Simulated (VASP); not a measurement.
Here is a VASP 6.6.1 calculation.

The input INCAR:

```
ALGO = Fast ; EDIFF = 1E-8
ENCUT = 520 ; GGA = PE
ISIF = 2 ; ISMEAR = -1
ISPIN = 2 ; LASPH = T
LCHARG = F ; LEFG = T
LMAXMIX = 4 ; LORBIT = 11
LREAL = F ; LWAVE = F
MAGMOM = 4 0 ; NBANDS = 20
NELM = 150 ; PREC = Accurate
SIGMA = 0.05
```

Contents of KPOINTS:

```
k-points
0
Gamma
  13 13 13
```

File POSCAR:

```
MnO
1.0
    0.0000000000      2.1766014517      2.3084949212
    2.1766014517      0.0000000000      2.3084949212
    2.1766014517      2.1766014517      0.0000000000
Mn O
1 1
Direct
    0.0000000000      0.0000000000      0.0000000000
    0.5000000000      0.5000000000      0.5000000000
```

Potentials or basis: VASP PAW PBE potentials, release 64 (Mn_pv, O).

Run with:

```console
$ cat potpaw_PBE.64/Mn_pv/POTCAR potpaw_PBE.64/O/POTCAR > POTCAR
$ mpirun -np 1 vasp_std > vasp.out
```

What does it give for the site moments?

Mn +4.30; O +0.20 μB.

Estimate the pressure.

0.7 GPa.

Electric field gradients, principal values (V/Å²):
| atom | Vxx | Vyy | Vzz |
| --- | --- | --- | --- |
| 1 Mn | -8.445 | -8.459 | 16.904 |
| 2 O | 5.169 | 5.170 | -10.339 |

Caveat: a cell with one magnetic atom can't hold antiferromagnetic order, which such compounds often take.

Time and hardware: the VASP run behind this (2 atoms in its input) took 93 s of wall time on one MPI rank of Intel Xeon Platinum 8488C (Sapphire Rapids). The host was shared with other jobs, which can slow a run.
